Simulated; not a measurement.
**What DFT gives for LiAlSe$_{2}$**

```xyz
16
Lattice="6.7788 0.0000 0.0000 0.0000 8.1728 0.0000 0.0000 0.0000 6.4841" Properties=species:S:1:pos:R:3 pbc="T T T"
Li    2.7793    7.1758    0.7651
Li    3.9995    0.9971    4.0072
Li    0.6101    3.0893    4.0072
Li    6.1687    5.0835    0.7651
Se    6.1443    5.1881    3.2835
Se    0.6345    2.9847    0.0415
Se    4.0239    1.1017    0.0415
Se    2.7549    7.0711    3.2835
Se    0.4481    7.2035    6.4238
Se    6.3307    0.9693    3.1817
Se    2.9413    3.1171    3.1817
Se    3.8375    5.0557    6.4238
Al    0.4949    7.1439    4.0389
Al    6.2839    1.0290    0.7969
Al    2.8945    3.0575    0.7969
Al    3.8842    5.1154    4.0389
```

Level: r2SCAN, no spin polarisation; 500 eV; 4×3×4 Γ-centred mesh; fermi-dirac occupations (width 0.0347 eV); the program, fixed geometry.

(1) Is it stable against the elements?

(2) What does the stress say?

(3) Give the Bader charges.

(4) What is the character of the valence top and the conduction bottom?

(5) Metal or insulator? Give the gap.

Origin: a known structure type with other elements, at an estimated volume, so it need not be a known compound. Caveats: an odd or shifted mesh can miss the band edges, so this level's true gap may be smaller.

It took 8.9 min on 1 thread of Intel(R) Xeon(R) Platinum 8259CL CPU @ 2.50GHz (Skylake/Cascade Lake) (shared host), peak memory 1.3 GiB, starting from a saved density. The time holds forces, stress, Bader, DOS, ELF.

Results:

(1) -1.26 eV an atom against the elements' usual phases (free molecules for gases, crystals otherwise, with no correction for O₂ or N₂), so it is bound against them; other compounds may still compete. Relaxing would lower it.

(2) The pressure is 1.6 GPa (compression positive), so with the atoms held at these fractions the cell would first expand.

(3) Bader charges in e: Li +0.88, Al +2.25, Se -1.57. In the mean Al gives up most and Se takes most.

(4) Within 0.7 eV of the edges, the states project mainly on Se p (95 %) below the gap and on Al p (31 %), Al s (24 %) and Se p (17 %) above it.

(5) The gap on the k mesh is 3.96 eV; the mesh may miss the band edges, so the true gap of this level can be smaller.
